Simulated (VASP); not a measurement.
Crystal: IrPt.

```
Ir Pt
1.0
     0.00000    2.47946    2.47946
     2.47946    0.00000    2.47946
     2.47946    2.47946    0.00000
Ir Pt
1 1
Direct
  0.00000 0.00000 0.00000
  0.50000 0.50000 0.50000
```

The cell was built by a generator and needn't be a form met in nature.

```yaml
Program: VASP 6.6.1
Task: relaxation of cell and atoms
Functional: PBE
Potentials_or_basis: VASP PAW PBE potentials, release 64 (Ir, Pt)
Cutoff: 600 eV
k_mesh: 6 × 6 × 6
Occupations: gaussian, width 0.1 eV
Spin: no spin polarisation
```

At the start: pressure 42.0 GPa; volume 15.24 Å³/atom.

Where does the relaxation end?

Over 5 steps the energy falls by 255.0 meV/atom and the volume is 17.47 Å³/atom (+14.6 %); space group Fm-3m (No. 225, to 0.05 Å).

Step by step:
```tsv
step	energy change (eV)	largest force (eV/Å)	pressure (GPa)	volume (Å³)
1	0.0000	0.0000	42.04	30.49
2	1.8681	0.0000	-29.33	51.76
3	-0.4972	0.0000	-4.83	35.78
4	-0.5095	0.0000	-1.06	35.12
5	-0.5101	0.0000	0.01	34.94
```

Final structure:
```xyz
2
Lattice="0.0000 2.5949 2.5949 2.5949 0.0000 2.5949 2.5949 2.5949 0.0000" Properties=species:S:1:pos:R:3 pbc="T T T"
Ir    0.0000    0.0000    0.0000
Pt    2.5949    2.5949    2.5949
```

Caveat: the k mesh is coarse (spacing up to 0.37 Å⁻¹), so the values aren't converged.

Timing: the PBE cell relaxation behind this (2 atoms in its input) needed 47 s of wall time on one MPI rank of Intel Xeon Platinum 8488C (Sapphire Rapids). Command: `mpirun -np 1 vasp_std > vasp.out`. The host was shared with other jobs.
